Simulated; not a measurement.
## WC-type ThP

The computed numbers are results of PBE, scalar-relativistic (no spin polarisation) in a plane-wave PAW code at 420 eV, 10×10×10 k-mesh, Gaussian smearing of 0.05 eV; PAW files: the program's generated set soft_2.

```
Th P
1.0
     3.95100    0.00000    0.00000
    -1.97550    3.42166    0.00000
     0.00000    0.00000    3.75763
Th P
1 1
Cartesian
  0.0000 0.0000 0.0000
  1.9755 1.1406 1.8788
```

This is a trial structure; measured cells of the compound in the Crystallography Open Database are in space group Fm-3m (rock salt).

Question: Which orbitals carry the states at the Fermi level, and how many states are there?

Answer: Within 0.1 eV of it: Th 6d 70 %, Th 5f 15 % (shares among the projected shells). The density of states at the Fermi level is about 1.9 states/eV per cell, averaged over 0.3 eV.

Density of states (tetrahedra, averaged over 0.4 eV; states/eV per cell of 2 atoms; energy in eV from the Fermi level; projections on Löwdin-orthogonalised atomic orbitals, summed over sites):

| E | total | Th 5f | Th 6d | P 3p | Th 7s | P 3s |
| --- | --- | --- | --- | --- | --- | --- |
| -5.25 | 0.0 | 0.0 | 0.0 | 0.0 | 0.0 | 0.0 |
| -4.85 | 0.1 | 0.0 | 0.0 | 0.0 | 0.0 | 0.0 |
| -4.45 | 0.2 | 0.0 | 0.0 | 0.1 | 0.0 | 0.0 |
| -4.05 | 2.2 | 0.0 | 0.7 | 1.1 | 0.2 | 0.0 |
| -3.65 | 2.0 | 0.1 | 0.6 | 1.0 | 0.2 | 0.0 |
| -3.25 | 1.1 | 0.0 | 0.4 | 0.6 | 0.1 | 0.0 |
| -2.85 | 1.4 | 0.1 | 0.5 | 0.8 | 0.0 | 0.0 |
| -2.45 | 2.3 | 0.2 | 0.7 | 1.3 | 0.0 | 0.0 |
| -2.05 | 3.3 | 0.3 | 0.8 | 2.0 | 0.0 | 0.0 |
| -1.65 | 2.0 | 0.2 | 0.4 | 1.3 | 0.0 | 0.0 |
| -1.25 | 0.3 | 0.0 | 0.1 | 0.2 | 0.0 | 0.0 |
| -0.85 | 0.6 | 0.0 | 0.4 | 0.1 | 0.0 | 0.0 |
| -0.45 | 0.8 | 0.1 | 0.6 | 0.1 | 0.0 | 0.0 |
| -0.05 | 1.8 | 0.3 | 1.2 | 0.1 | 0.1 | 0.0 |
| 0.35 | 1.1 | 0.2 | 0.7 | 0.1 | 0.1 | 0.0 |
| 0.75 | 1.7 | 0.8 | 0.6 | 0.1 | 0.1 | 0.0 |
| 1.15 | 2.8 | 1.6 | 0.9 | 0.1 | 0.1 | 0.0 |
| 1.55 | 6.5 | 5.0 | 1.0 | 0.1 | 0.1 | 0.0 |
| 1.95 | 6.5 | 5.4 | 0.7 | 0.1 | 0.0 | 0.0 |
| 2.35 | 8.5 | 7.9 | 0.4 | 0.1 | 0.0 | 0.0 |
| 2.75 | 7.7 | 6.9 | 0.5 | 0.1 | 0.0 | 0.0 |
| 3.15 | 2.7 | 2.0 | 0.6 | 0.1 | 0.0 | 0.0 |
| 3.55 | 1.8 | 0.8 | 0.9 | 0.1 | 0.0 | 0.0 |
| 3.95 | 1.3 | 0.4 | 0.7 | 0.1 | 0.0 | 0.0 |
| 4.35 | 2.3 | 0.6 | 1.0 | 0.2 | 0.1 | 0.2 |
| 4.75 | 2.9 | 0.6 | 1.4 | 0.3 | 0.1 | 0.4 |
| 5.15 | 3.3 | 0.4 | 1.7 | 0.5 | 0.2 | 0.4 |

The calculation's cell holds 17 valence electrons, an odd number. Without magnetic order each band takes two, so one stays part-filled and the crystal must be a metal. (Only strong correlation, outside this picture, could make a Mott insulator of it.) A formal count (Th⁴⁺, P³⁻) leaves 1 electron a formula unit beyond the anions' closed shells. It goes into the bands above the anion p states, which fits the metal found.

No spin–orbit coupling, a notable omission for heavy elements. Spin polarisation wasn't tried.

Cost: a run of the PBE single point behind this (2 atoms in its input) took 17 s of wall time on 2 threads of Arm Neoverse V2, with a peak memory of 0.41 GiB. Launch command: `dft run input.yaml --threads 2 --pin off --max-ram 3072MiB --backend cpu --events-out ev --progress --plain --runs-dir out`. The host was shared with other jobs. The program was a development build.
